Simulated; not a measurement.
**Cr2Si6Mo: rattling a relaxed structure**

The cell was found from a structure generator's guess, not taken from experiment.

Method: DFT PBE, scalar-relativistic, plane waves, PAW. Plane waves to 420 eV, a k mesh through Γ of 10×10×10 on the computed 9-atom cell and Gaussian smearing (0.10 eV); no spin polarisation.

The cell below (9 atoms, space group Fmmm (No. 69)) is relaxed within its symmetry.

```
Cr Si Mo
1.0
     0.00000    3.83265    6.64006
     2.21780    0.00000    6.64006
     2.21780    3.83265    0.00000
Cr Si Mo
2 6 1
Cartesian
  2.2178 3.8327 11.0565
  2.2178 3.8327 2.2236
  2.2178 2.5763 4.3907
  2.2178 2.5763 8.8894
  2.2178 6.4130 6.6401
  2.2178 5.0890 4.3907
  2.2178 5.0890 8.8894
  2.2178 1.2523 6.6401
  2.2178 3.8327 6.6401
```

For the test it was strained at random (σ = 1.5 % a component), the atoms were moved at random (σ = 0.05 Å), and all was relaxed again on a coarse 6×6×6 mesh (in the run’s order of axes) with 0.20 eV smearing, with no symmetry imposed.

Trial moments died out on the coarse mesh, so the last step has no spin; another magnetic start might hold.

Task: What happens?

Result: It returns, within 1 meV/atom of the unmoved cell on that mesh and with the same symmetry when read at 0.1 Å. So it is stable against the distortions that fit this cell and that this random move excites. Modes that don't fit the cell aren't tested.

Wall times with 9 atoms in the input, where recorded: PBE single point (2 runs), 1.7 to 5.3 s each; PBE cell relaxation (2 runs), 19 to 31 s each. They ran on 4 threads of Intel Xeon 6975P-C (Granite Rapids). Launch command: `dft run input.yaml --threads 4 --pin off --max-ram 8192MiB --backend cpu --events-out ev --progress --plain --runs-dir out`. This isn't a like-for-like benchmark. The hosts were shared, and the program was a development build.
